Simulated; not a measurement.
Sc2InN3: competing structures

Method: DFT PBE, scalar-relativistic, plane waves, PAW. Settings: cutoff 420 eV, Γ-centred meshes spaced at most about 0.3 Å⁻¹, and about 0.25 Å⁻¹ or finer for metals (2π included), Gaussian smearing. Spin is collinear in cells that carry moments; the others ran without spin or lost their moments.

The zero of energy is the elements' standard structures at the same level (N₂ as a molecule); no fitted shifts are applied.

Temperature and zero-point effects are left out. Only the structures computed here compete, so a lower one can exist. No dispersion correction is applied, so the spacing and binding between layers, chains or molecules are poorly described (P6/mmm at 35.8 Å³/atom), and this can change margins and order among such cells. Kohn–Sham gaps at this level usually fall short of measured ones. The zero gap of P6/mmm at 35.8 Å³/atom may come from the functional, which often closes small gaps. Another magnetic order may lie lower.

Invented guesses were relaxed alike, and ends that match in structure, energy and magnetic state were merged. ΔE counts from the first row. Coordination counts N atoms around In and Sc (those within 1.25 times the shortest such distance or 1.15 times the sum of covalent radii; a plus sign parts nearer from farther groups; the shortest distance is added where it is long for a bond; a slash parts the counts of unlike sites). The ends were matched against large subsets of the Crystallography Open Database and the Materials Project, so a missing match doesn't prove that a structure is unreported.

```
#           reached from  type and space group  atoms  Å³/atom                            coordination  ΔE (meV/atom)  gap on mesh (eV)                                                 moments  in databases
1   CaSm2S3 type (P-3m1)       P-3m1 (No. 164)      6     12.0                              Sc 6, In 6              0              1.05                                                    none      no match
2  LuB2Ru3 type (P6/mmm)      P6/mmm (No. 191)      6     13.9                  Sc 6, In 12 from 3.2 Å            646              0.00                                        parallel, 0.5 μB      no match
3   Er2AlCo3 type (R-3m)        R-3m (No. 166)      6     15.5                              Sc 3, In 6            779              0.00                                                    none      no match
4            random cell       P-3m1 (No. 164)      6     18.1               Sc 3, In 12+12 from 4.5 Å           1665              0.00                                                    none      no match
5            random cell      P6/mmm (No. 191)      6     35.8                              Sc 2, In 2           1973              0.00                                                    none      no match
6            random cell      P4/mmm (No. 123)      6     17.1  Sc 4/8+8 from 3.6 Å, In 2+8 from 2.9 Å           2309              0.00  opposed, unequal moments (Sc -0.1, Sc -0.7, N +0.6 μB)      no match
```

The lowest: Space group P-3m1 (No. 164), trigonal, a = 3.251 Å, c = 7.860 Å. Sc is surrounded by 6 N at 2.25–2.28 Å, 9 Sc at 3.21–3.25 Å and 3 In at 3.23 Å; In has 6 N at 2.34 Å, 6 Sc at 3.23 Å and 6 In at 3.25 Å; N on a site of symmetry 3m has 3 Sc at 2.25 Å and 3 In at 2.34 Å; around N on a site of symmetry -3m lie 6 Sc at 2.28 Å. Its energy over the elements is −1.122 eV/atom. Whether it is stable depends on the other phases of the system, which aren't compared here. An observed structure of this formula, if there is one, may be missing.

```cif
data_structure
_symmetry_space_group_name_H-M 'P 1'
_symmetry_Int_Tables_number 1
_cell_length_a 3.2511
_cell_length_b 3.2511
_cell_length_c 7.8600
_cell_angle_alpha 90.000
_cell_angle_beta 90.000
_cell_angle_gamma 120.000
_cell_volume 71.95
loop_
_atom_site_label
_atom_site_type_symbol
_atom_site_fract_x
_atom_site_fract_y
_atom_site_fract_z
_atom_site_occupancy
Sc1 Sc 0.33333 0.66667 0.66526 1
Sc2 Sc 0.66667 0.33333 0.33474 1
In1 In 0.00000 0.00000 0.00000 1
N1 N 0.33333 0.66667 0.17677 1
N2 N 0.66667 0.33333 0.82323 1
N3 N 0.00000 0.00000 0.50000 1
```

The second: Space group P6/mmm (No. 191), hexagonal, a = 5.688 Å, c = 2.986 Å. Sc has 6 N at 2.22 Å, 2 Sc at 2.99 Å, 3 Sc at 3.28 Å and 3 In at 3.28 Å; around In lie 2 In at 2.99 Å, 12 N at 3.21 Å and 6 Sc at 3.28 Å; N is surrounded by 4 Sc at 2.22 Å, 6 N at 2.84–2.99 Å and 4 In at 3.21 Å. Counting N atoms around In and Sc, the first has Sc 6, In 6 and the second has Sc 6, In 12 from 3.2 Å. Cells relaxed within their symmetry can be saddle points.

```yaml
crystal:
  lattice:
    - [5.68762, 0.00000, 0.00000]
    - [-2.84381, 4.92562, 0.00000]
    - [0.00000, 0.00000, 2.98554]
  atoms:
    - { symbol: Sc, position: [0.33333, 0.66667, 0.00000] }
    - { symbol: Sc, position: [0.66667, 0.33333, 0.00000] }
    - { symbol: In, position: [0.00000, 0.00000, 0.00000] }
    - { symbol: N, position: [0.50000, 0.00000, 0.50000] }
    - { symbol: N, position: [0.50000, 0.50000, 0.50000] }
    - { symbol: N, position: [0.00000, 0.50000, 0.50000] }
```

Some structure types and database cells were kept out of the candidates from the start, so a known form may be missing.
